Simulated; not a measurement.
**Structures of Y3Be: which is lowest?**

Plane-wave DFT with scalar-relativistic PAW potentials, cutoff 420 eV, Γ-centred meshes chosen by cell and gap, Gaussian smearing with energies taken to zero width. Every cell was relaxed (cell and atoms) in a run of its own, within the symmetry of its start. Functional: PBE.

Relaxed structures (starts from databases or built by putting these elements on another compound's sites):
A. Pm-3m, 4 atoms in the computed cell, a = 4.690 Å; sites (symmetry × multiplicity) Y 4/mm.m × 3, Be m-3m × 1; start: built
B. R-3c, 8 atoms in the computed cell, a = 6.898 Å, c = 16.876 Å; sites (symmetry × multiplicity) Y .2 × 18, Be -3. × 6; start: built
C. Pm-3n, 8 atoms in the computed cell, a = 5.947 Å; sites (symmetry × multiplicity) Y -4m.2 × 6, Be m-3. × 2; start: built

Task: Rank them by energy. Could pressure change the order?

Result:
```csv
structure,group,E − E(lowest) (meV/atom),V (Å³/atom),gap on mesh (eV)
B,R-3c,0.0,28.98,0.00
A,Pm-3m,5.4,25.80,0.00
C,Pm-3n,53,26.29,0.00
```

B is lowest, 5 meV/atom under A. A is denser by 3.18 Å³/atom, so pressure favours it: ΔE/ΔV, with ΔE in eV and 1 eV/Å³ = 160.2 GPa, gives about 0.3 GPa for equal enthalpy if both cells were rigid, a rough figure since the two compress differently. Other structures may lie lower than all of these, and vibrations aren't counted.

Time and hardware: 3 timed runs behind this (PBE cell relaxation; inputs of 4 to 8 atoms) took 21 s to 2.1 min of wall time each, on one thread of Arm Neoverse V1. Launch command: `dft run input.yaml --threads 1 --pin off --max-ram 2560MiB --backend cpu --events-out ev --progress --plain --runs-dir out`. The hosts were shared with other jobs. The program was a development build.
